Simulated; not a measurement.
Input

```yaml
crystal:
  lattice:
    - [14.0, 0.0, 0.0]
    - [0.0, 14.4, 0.0]
    - [0.0, 0.0, 14.8]
  atoms:
    - { symbol: Re, position: [0.5, 0.5, 0.5], spin: 5.0 }
  symmetry: { detect: false, time_reversal: true }
hamiltonian:
  xc: rpbe
  pseudopotentials:
    kind: paw
    paw:
      Re: "pseudopotentials/Re.paw"
basis:
  ecutwfc: 420
  fft_grid_basis: typed
kpoints:
  mp_grid: { grid: [1, 1, 1], shift: [0, 0, 0] }
magnetization:
  spin_polarized: true
scf:
  occupations: { method: fermi_dirac, width: 0.01 }
```

and its output:

```
Engine: dft, aarch64-unknown-linux-gnu
Pseudopotentials: kind: paw
Pseudopotential: Re, paw, valence charge 15, recommended cutoff 420 eV (normal) 
Functional definition: RPBE
  parameter kappa = 0.804
  parameter beta = 0.06672455060314922
  exchange = rpbe_x(kappa = kappa, mu = beta*pi^2/3)
  correlation = pbe_c(beta = beta)
Crystal: 1 atoms, lattice volume = 2983.680 Å³
Basis set: ecut = 420 eV, 58327 PW (Γ)
Bands: 14, of which v1, the nominal top of the filled ones, is band 8 counted from 1 (7 counted from 0)
Symmetry: 1 space group operations
k-points: 1
Non-local potential: Re, projectors of the file, l = 0: 3, l = 1: 2, l = 2: 2, l = 3: 1
PAW form: soft (Blöchl's): semilocal exchange-correlation on the pseudo side does not see the compensation charge
PAW frozen core: Re, regenerated for the run's functional, and the local potential with it (the file was generated under x = pbe(κ = 0.804, μ = 0.2195149727645171), c = pbe(β = 0.06672455060314922))
PAW one-centre angular grid: Re, 590 points (default); XC on 64 Gauss nodes
Initial density: superposition of atomic densities (neutral atoms: chi_scale 0, normalization atom)
Starting moments: Σ|m| = 5 μB on 1 of 1 site
Initial wavefunctions: pseudopotential atomic-orbital guess
Functional: x = rpbe, c = pbe(β = 0.06672455060314922)
iter 1 solved again at ethr=2.10e-4 eV; its pass at ethr=3.10e-3 eV (dr2=3.14e-2 eV) is discarded
SCF iter   1: F=—  HF=-10873.898664 eV  |F-HF|=—  |Δ(HF+E_count)|=         —  Δρ=9.38e-4 (↑9.38e-4 ↓5.31e-4)  dr2=3.38e-2  dr2_m=1.12e-2  M=5.000 μB ∫|m|=5.028 μB  β_m=0.30  ethr=2.10e-4  ⟨swp⟩=1.0  Hψ=231  notcnv=0
Mixer restart at iter 1: flushing history
spin=Collinear: Resta preconditioning applied to the charge; magnetization (m = ρ↑ − ρ↓) channel mixes plain (no charge-response kernel on spin).
SCF iter   2: F=—  HF=-10873.914075 eV  |F-HF|=—  |Δ(HF+E_count)|=   1.54e-2  Δρ=5.82e-4 (↑5.82e-4 ↓3.57e-4)  dr2=6.09e-3  dr2_m=5.29e-3  M=5.000 μB ∫|m|=5.030 μB  β_m=0.44  ethr=2.10e-4  ⟨swp⟩=2.0  Hψ=46  notcnv=0
SCF iter   3: F=—  HF=-10873.929255 eV  |F-HF|=—  |Δ(HF+E_count)|=   1.52e-2  Δρ=2.25e-4 (↑2.25e-4 ↓1.42e-4)  dr2=2.09e-4  dr2_m=8.71e-4  M=5.000 μB ∫|m|=5.032 μB  β_m=0.65  ethr=4.06e-5  ⟨swp⟩=3.5  Hψ=56  notcnv=0
SCF iter   4: F=—  HF=-10873.931818 eV  |F-HF|=—  |Δ(HF+E_count)|=   2.56e-3  Δρ=1.21e-5 (↑1.21e-5 ↓8.72e-6)  dr2=3.06e-6  dr2_m=2.64e-6  M=5.000 μB ∫|m|=5.034 μB  β_m=0.71  ethr=1.39e-6  ⟨swp⟩=2.5  Hψ=66  notcnv=0
SCF iter   5: F=—  HF=-10873.931826 eV  |F-HF|=—  |Δ(HF+E_count)|=   8.00e-6  Δρ=1.37e-6 (↑1.37e-6 ↓6.45e-7)  dr2=4.49e-8  dr2_m=1.57e-8  M=5.000 μB ∫|m|=5.034 μB  β_m=0.79  ethr=2.04e-8  ⟨swp⟩=2.0  Hψ=38  notcnv=0
SCF iter   6: F=-10873.931826 eV  HF=-10873.931826 eV  |F-HF|=2.44e-9  |Δ(HF+E_count)|=   1.77e-7  Δρ=3.42e-7 (↑3.42e-7 ↓2.33e-7)  dr2=1.05e-8  dr2_m=1.31e-9  M=5.000 μB ∫|m|=5.034 μB  ethr=2.99e-10  ⟨swp⟩=1.0  Hψ=78  notcnv=0
SCF 1 converged in 6 iterations: F = -10873.931826 eV  dr2 = 1.05e-8
iteration 6: the least curvature of the free energy that was read at this close is 0.382 (0.582 in the run's own bands): not negative
SCF converged after 6 iterations
Magnetization: 5.0000 μB (10.0000 up, 5.0000 down)
Absolute magnetization: 5.0345 μB (∫|ρ↑−ρ↓|, with the PAW one-centre terms)
Spin contamination: 0.0170 ħ² per cell (⟨S²⟩ above its minimum at these occupations)
Per-site moments (μB) at R_I (Å): [(5.00005991448559, 5.775)]
Free energy (F): -10873.931826 eV
Harris-Foulkes:  -10873.931826 eV  (|F-HF|=2.44e-9)
Internal energy: -10873.931826 eV  (E = F + TS)
E sigma→0 (E₀):  -10873.931826 eV
Fermi energy:    -3.833127 eV
--- Per-component energies (eV) ---
  E_band       = -488.203018
  E_kinetic    = 527.895777
  E_local      = -3505.456832  (includes V_loc(G=0)·N_el)
  E_nonlocal   = 58.784870
  E_hartree    = 1435.260934
  E_xc         = -396.643343
  E_vxc        = -292.905822  (∫ρ·V_xc dr)
  E_paw        = -8674.735175  (= ΣΔE_a)
  E_vpaw       = -147.042956  (= ΣTr[D̂ρ^β])
  E_aug_tail   = -0.000078  (compensation charges beyond the density's cutoff)
  E_ewald      = -319.019804
  E_core_change = -0.018175  (= ΣΔE_core)
  E_smearing   = -0.000000  (= −TS)
  E_closure    = 0.000000  (closes the sum)
  Σ components = -10873.931826   (vs F -10873.931826, Δ=0.00e0)
--- Band table (eV) ---
  k-point 0 ↑: bands = ["-85.3921", "-47.5531", "-47.5531", "-47.5530", "-6.3591", "-6.2442", "-6.2442", "-6.2442", "-6.2441", "-6.2441", "-1.4027", "-1.4023", "-1.4013", "-0.0738"]
  k-point 0 ↓: bands = ["-83.4034", "-44.8806", "-44.8806", "-44.8806", "-4.5268", "-3.1234", "-3.1234", "-3.1234", "-3.1234", "-3.1234", "-0.7603", "-0.7584", "-0.7555", "-0.0899"]
```

Run time: the run behind this took 26 s of wall time on 2 threads (processor not recorded). The program was a development build.
